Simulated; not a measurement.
Below is a relaxed structure of Be2Se3. The cell was found from a structure generator's guess, not taken from experiment.

Level of theory: DFT PBE, scalar-relativistic, plane waves, PAW. Cutoff 420 eV, Γ-centred mesh, Gaussian smearing, no spin polarisation.

```xyz
5
Lattice="-2.1210 2.1210 6.4767 2.1210 -2.1210 6.4767 2.1210 2.1210 -6.4767" Properties=species:S:1:pos:R:3 pbc="T T T"
Be    0.0000    0.0000    2.0718
Be    0.0000    0.0000   10.8815
Se    0.0000    2.1210    3.2383
Se    2.1210    0.0000    3.2383
Se    0.0000    0.0000    0.0000
```

Formation energies are uncorrected and refer to the elements' standard structures at the same level.

Problem. What space group does it have?

Solution. I4/mmm (No. 139). Conventional cell: a = 4.242 Å, c = 12.953 Å. Be is surrounded by 1 Se at 2.07 Å and 4 Se at 2.42 Å; Se on a site of symmetry -4m2 has 4 Be at 2.42 Å and 4 Se at 3.00 Å; around Se on a site of symmetry 4/mmm lie 2 Be at 2.07 Å.

Problem. How far does it lie from the elements in energy?

Solution. −0.07 eV/atom.

Problem. Is it a metal?

Solution. Yes, bands cross the Fermi level on the 12×12×12 mesh.

The last run used a 12×12×12 mesh for its 5-atom cell and Gaussian smearing of 0.10 eV. The cell is a metal run without spin; a magnetic state may lie lower. The reference form of Se is held partly by dispersion forces, which this level lacks. Symmetry constrained the relaxation, so the result can be a saddle point. Another cell of Be2Se3 relaxed alike, in P-62m, lies 199 meV/atom lower, so this cell isn't the stable form at this level.

Wall-clock times with 5 atoms in the input, where recorded: PBE single point, 5.2 s; PBE cell relaxation (4 runs), 33 s to 4.5 min each. They ran on one thread of AMD EPYC (Zen 3). Launch command: `dft run input.yaml --threads 1 --pin off --max-ram 2560MiB --backend cpu --events-out ev --progress --plain --runs-dir out`. This isn't a like-for-like benchmark. The hosts were shared, and the program was a development build.
